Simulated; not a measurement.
**ZrSi (CrB type): a single-point run**

Aim: a sound single-point run of ZrSi (CrB type). The structure is shown as the input types it.

Program: an electronic-structure code. Level of theory: DFT PBE, scalar-relativistic, plane waves, PAW. These are calculated values, not measurements.

**1. Starting point**

It takes space group Cmcm (No. 63, orthorhombic). Conventional cell: a = 3.777 Å, b = 9.961 Å, c = 3.766 Å, α = 90.00°, β = 90.00°, γ = 90.00°. Around Zr (site symmetry m2m) lie 7 Si at 2.75 to 2.92 Å. Si (site symmetry m2m) has 2 Si at 2.45 Å and 7 Zr at 2.75 to 2.92 Å in its first shell of neighbours.

As a file:

```
Zr Si
1.0
     1.88842   -4.98054    0.00000
     1.88842    4.98054    0.00000
     0.00000    0.00000    3.76599
Zr Si
2 2
Direct
  0.85485 0.14515 0.25000
  0.14515 0.85485 0.75000
  0.57892 0.42108 0.25000
  0.42108 0.57892 0.75000
```

**2. The run**

input.yaml reads:

```yaml
crystal:
  lattice:
    - [1.8884238207, -4.9805387094, 0.0]
    - [1.8884238207, 4.9805387094, 0.0]
    - [0.0, 0.0, 3.7659891761]
  atoms:
    - { symbol: Zr, position: [0.8548547091, 0.1451452909, 0.25] }
    - { symbol: Zr, position: [0.1451452909, 0.8548547091, 0.75] }
    - { symbol: Si, position: [0.5789163636, 0.4210836364, 0.25] }
    - { symbol: Si, position: [0.4210836364, 0.5789163636, 0.75] }
basis:
  ecutwfc: 420
  ecutrho_ratio: 4
kpoints:
  mp_grid: { grid: [1, 1, 1] }
hamiltonian:
  xc: pbe
scf:
  occupations: { method: gaussian, width: 0.05 }
  max_iter: 80
output:
  forces: true
  stress: true
```

The run is started by

```bash
$ dft run input.yaml --threads 2 --pin off --max-ram 2662MiB --backend cpu --events-out ev --progress --plain --runs-dir out
```

**Question.** How will this run end, and is anything wrong with its input?

The program finished normally. It gives a largest force of 5.2 eV/Å, which is large; a structure far from rest gives such values too, whatever the setting.

Look at the input: kpoints.mp_grid.grid is [1, 1, 1]. The zone is sampled at a single point, which suits only large cells or molecules.

The test: set kpoints.mp_grid.grid to [10, 10, 10].

Run times: of two timed runs behind this (inputs of 4 atoms), the shorter needed 0.67 s of wall time and the longer 85 s, on 2 threads of Arm Neoverse N1. Among them: PBE single point, 85 s. The hosts were shared, so the times are rough. The program was a development build.
